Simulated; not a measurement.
Calculated 71Ga NMR of the central transition for Ga2Se3

Cell: a structure deposited in the COD, its atoms then relaxed with PBE in this cell.

```cif
data_Ga2Se3
_symmetry_space_group_name_H-M 'Cc'
_symmetry_Int_Tables_number 9
_cell_length_a 6.6600
_cell_length_b 11.6500
_cell_length_c 6.6600
_cell_angle_alpha 90.000
_cell_angle_beta 108.120
_cell_angle_gamma 90.000
loop_
_atom_site_label
_atom_site_type_symbol
_atom_site_symmetry_multiplicity
_atom_site_Wyckoff_symbol
_atom_site_fract_x
_atom_site_fract_y
_atom_site_fract_z
Ga1 Ga 4 a 0.5298 0.2524 0.0048
Ga3 Ga 4 a 0.4996 0.9144 0.0017
Se5 Se 4 a 0.6396 0.7362 0.8940
Se7 Se 4 a 0.6722 0.0783 0.8880
Se9 Se 4 a 0.1290 0.9199 0.8591
```

One atom of each set is listed; the run and its k-mesh use a cell of 10 atoms with edges of 6.71, 6.71, 6.66 Å.

Computed with an electronic-structure code: DFT, r2SCAN, plane waves and PAW, scalar-relativistic, 500 eV cutoff, Γ-centred 8×8×7 k-points, Fermi–Dirac smearing 0.02 eV.

71Ga has I = 3/2 and Q = 107.0 mb (Pyykkö 2018); at 21.1 T its Larmor frequency is ν₀ = 274.7 MHz. Only the quadrupole interaction is simulated: positions count from each site's isotropic chemical shift, and J coupling is left out, as are shift anisotropy and dipolar coupling, which fast spinning averages.

**Question.** Give C_Q, η, the quadrupolar product P_Q = |C_Q|(1 + η²/3)^½, the second-order isotropic shift and the breadth of the pattern (fast magic-angle spinning) for each Ga site.

**Answer.** 

```
site          first shell  C_Q (MHz)     η  P_Q (MHz)  δ_QIS (ppm)  breadth (kHz)
 Ga1  4 Se at 2.36–2.48 Å      -12.1  0.34       12.3        -50.1           31.7
 Ga3  4 Se at 2.35–2.47 Å      -13.8  0.18       13.8        -63.3           39.1
```

δ_QIS = −(ν_Q²/30ν₀²)[I(I+1) − 3/4](1 + η²/3) × 10⁶ ppm with ν_Q = 3|C_Q|/[2I(2I−1)]; it falls as 1/B₀² in ppm, and the breadth as 1/B₀ in kHz.

The broadest static pattern spans 104 kHz. The table holds for spinning faster than that; slower spinning leaves sidebands.

At Ga1 and Ga3 V_zz points along its shortest bond, to Se (within 4°) in each case.

The largest force is 0.4 eV/Å, so the atoms aren't at the calculated equilibrium and relaxing them would move these values.

The run took 92 s of wall time (5.9 min of CPU time) and 2.9 GiB at its peak, on 4 threads of AMD EPYC 9R14 (Zen 4) (x86_64; 16 cores open to the job, memory cap 8.0 GiB, no GPU), a shared host with a load of 0.2 a core.
